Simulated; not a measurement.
A 12-atom cell of ZrGe3O8 built on the rutile structure (relaxed group Cmmm) at its r2SCAN geometry, run at 2 levels of theory. No spin polarisation and no zero-point or thermal motion; the cell was built from a prototype and may be hypothetical.

The HSE06 input:
```yaml
crystal:
  lattice:
    - [3.1630148485, -3.240531377, 0.0]
    - [3.1630148485, 3.240531377, 0.0]
    - [0.0, 0.0, 5.9709520675]
  atoms:
    - { symbol: Ge, position: [0.5, 0.5, 0.2413274671] }
    - { symbol: Ge, position: [0.0, 0.0, 0.0] }
    - { symbol: O, position: [0.2019034902, 0.2019034902, 0.2301429864] }
    - { symbol: O, position: [0.7980965098, 0.7980965098, 0.2301429864] }
    - { symbol: O, position: [0.6957378787, 0.3042621213, 0.0] }
    - { symbol: O, position: [0.3042621213, 0.6957378787, 0.0] }
    - { symbol: Ge, position: [0.5, 0.5, 0.7586725329] }
    - { symbol: Zr, position: [0.0, 0.0, 0.5] }
    - { symbol: O, position: [0.2019034902, 0.2019034902, 0.7698570136] }
    - { symbol: O, position: [0.7980965098, 0.7980965098, 0.7698570136] }
    - { symbol: O, position: [0.6797593932, 0.3202406068, 0.5] }
    - { symbol: O, position: [0.3202406068, 0.6797593932, 0.5] }
kpoints:
  mp_grid: { grid: [4, 4, 4] }
  band_path:
    path:
      - [0.0, 0.0, 0.0]
      - [-0.5, 0.5, 0.0]
      - [-0.4881825871, 0.5118174129, 0.0]
      - [0.4881825871, 0.4881825871, 0.0]
      - [0.0, 0.0, 0.5]
      - [0.4881825871, 0.4881825871, 0.5]
      - [-0.4881825871, 0.5118174129, 0.5]
      - [-0.5, 0.5, 0.5]
      - [0.0, 0.5, 0.0]
    npoints: 1
hamiltonian:
  xc: hse06
scf:
  occupations: { method: fixed }
  n_extra_bands: 7
output:
  forces: true
  stress: true
  eigenvalues: true
```

Main results, then, where recorded, the levels near the gap in eV from the Fermi energy (columns number the bands from 0), one row a point of the path (Γ, Y, C₀, Σ₀, Z, A₀, E₀, T, S):
```
Crystal: 12 atoms, lattice volume = 122.403 Å³
Symmetry: 8 space group operations
Space group: Cmmm (ITA 65)
```
```
Basis set: ecut = 420 eV, 2407 PW (Γ)
k-points: 21 of 64
Exchange kernel: α = 0.2500, screened, ω = 0.2079 Å⁻¹, Wigner–Seitz truncation, v(0) = 1043.9958 eV·Å³, q-mesh 4×4×4
hybrid outer 1: dexx = +5.755e-2 eV, tail = 1.96e-4 eV
hybrid outer 2: dexx = +2.357e-6 eV, tail = 6.77e-8 eV, Δε = 5.91e-3 eV, ΔF = 8.26e-3 eV/Å
hybrid SCF converged: 2 outer / 12 inner (+5 warm-up)
Free energy (F): -21615.869858 eV
Fermi energy:    8.736840 eV
--- Forces (eV/Å), atoms counted from 1 ---
  atom   1  Ge      0.00000      0.00000    -0.02701
  atom   2  Ge      0.00000      0.00000      0.00000
  atom   3  O     -0.10335      0.00000      0.05863
  atom   4  O       0.10335      0.00000      0.05863
  atom   5  O       0.00000      0.09364      0.00000
  atom   6  O       0.00000    -0.09364      0.00000
  atom   7  Ge      0.00000      0.00000      0.02701
  atom   8  Zr      0.00000      0.00000      0.00000
  atom   9  O     -0.10335      0.00000    -0.05863
  atom  10  O       0.10335      0.00000    -0.05863
  atom  11  O       0.00000    -0.00104      0.00000
  atom  12  O       0.00000      0.00104      0.00000
--- Stress (GPa, compression-positive) ---
       -1.220614       0.000000       0.000000
        0.000000      -1.413370       0.000000
        0.000000       0.000000      -2.286021
  P = ⅓ Tr σ = -1.6400 GPa (-16.400 kbar)
```
```tsv
band_48	band_49	band_50	band_51	band_52	band_53
-0.657	-0.587	0.000	3.815	4.908	6.997
-1.027	-1.006	-0.781	4.648	5.632	6.561
-1.029	-1.005	-0.783	4.650	5.635	6.562
-1.029	-1.005	-0.783	4.650	5.635	6.562
-0.928	-0.720	-0.411	5.439	5.501	6.898
-1.069	-1.050	-0.820	5.559	6.399	6.726
-1.069	-1.050	-0.820	5.559	6.399	6.726
-1.068	-1.059	-0.821	5.555	6.397	6.726
-1.345	-0.856	-0.681	5.328	6.083	6.363
```

HSE06 gives a direct gap of 3.81 eV at Γ.

Q: Another run on the same cell gave
```
Basis set: ecut = 420 eV, 2407 PW (Γ)
k-points: 21 of 64
hybrid outer 1: dexx = +7.380e-2 eV, tail = 2.30e-4 eV
hybrid outer 2: dexx = +3.607e-6 eV, tail = 7.98e-8 eV, Δε = 5.12e-3 eV, ΔF = 9.04e-3 eV/Å
hybrid outer 3: dexx = +1.646e-9 eV, tail = 1.09e-9 eV, Δε = 6.76e-5 eV, ΔF = 1.11e-4 eV/Å
hybrid SCF converged: 3 outer / 15 inner (+5 warm-up)
Free energy (F): -21616.303520 eV
Fermi energy:    8.335975 eV
--- Forces (eV/Å), atoms counted from 1 ---
  atom   1  Ge      0.00000      0.00000    -0.02842
  atom   2  Ge      0.00000      0.00000      0.00000
  atom   3  O     -0.09826      0.00000      0.05614
  atom   4  O       0.09826      0.00000      0.05614
  atom   5  O       0.00000      0.09311      0.00000
  atom   6  O       0.00000    -0.09311      0.00000
  atom   7  Ge      0.00000      0.00000      0.02842
  atom   8  Zr      0.00000      0.00000      0.00000
  atom   9  O     -0.09826      0.00000    -0.05614
  atom  10  O       0.09826      0.00000    -0.05614
  atom  11  O       0.00000      0.00393      0.00000
  atom  12  O       0.00000    -0.00393      0.00000
--- Stress (GPa, compression-positive) ---
       -1.306288       0.000000       0.000000
        0.000000      -1.500034       0.000000
        0.000000       0.000000      -2.255911
  P = ⅓ Tr σ = -1.6874 GPa (-16.874 kbar)
```
```tsv
band_48	band_49	band_50	band_51	band_52	band_53
-0.647	-0.583	0.000	4.551	5.675	7.788
-1.022	-1.010	-0.780	5.412	6.391	7.348
-1.025	-1.008	-0.782	5.414	6.395	7.348
-1.025	-1.008	-0.782	5.414	6.395	7.348
-0.935	-0.713	-0.415	6.216	6.266	7.687
-1.064	-1.054	-0.814	6.331	7.181	7.512
-1.064	-1.054	-0.814	6.331	7.181	7.512
-1.064	-1.063	-0.814	6.327	7.180	7.511
-1.348	-0.857	-0.681	6.102	6.863	7.132
```
Which level of theory and mesh gave it?

A: It is PBE0, judged by the exchange loop and the size of the gap (a near hybrid could fit too), on 4×4×4; the blocks that differ from the first input, but for the band path:
```yaml
hamiltonian:
  xc: pbe0
```
PBE0 gives a direct gap of 4.55 eV at Γ. The mean pressure at these positions is -1.7 GPa, compression counted positive. (The program warns that its thresholds are loose for a hybrid's stress.)

Totals of different functionals can't be compared.

Spin-orbit coupling is left out.

The meshes of the hybrids are coarse, so their gaps aren't converged to the digits shown.

Wall-clock times with 12 atoms in the input: PBE band structure, 6.2 s; r2SCAN relaxation, 14 s; PBE relaxation, 14 s; PBE0 single point, 73 s; HSE06 single point, 90 s. They ran on one NVIDIA H100 GPU, with 2 threads of AMD EPYC 7R13 (Zen 3). This isn't a like-for-like benchmark. The hosts were shared, so the times are rough. The program was a development build.
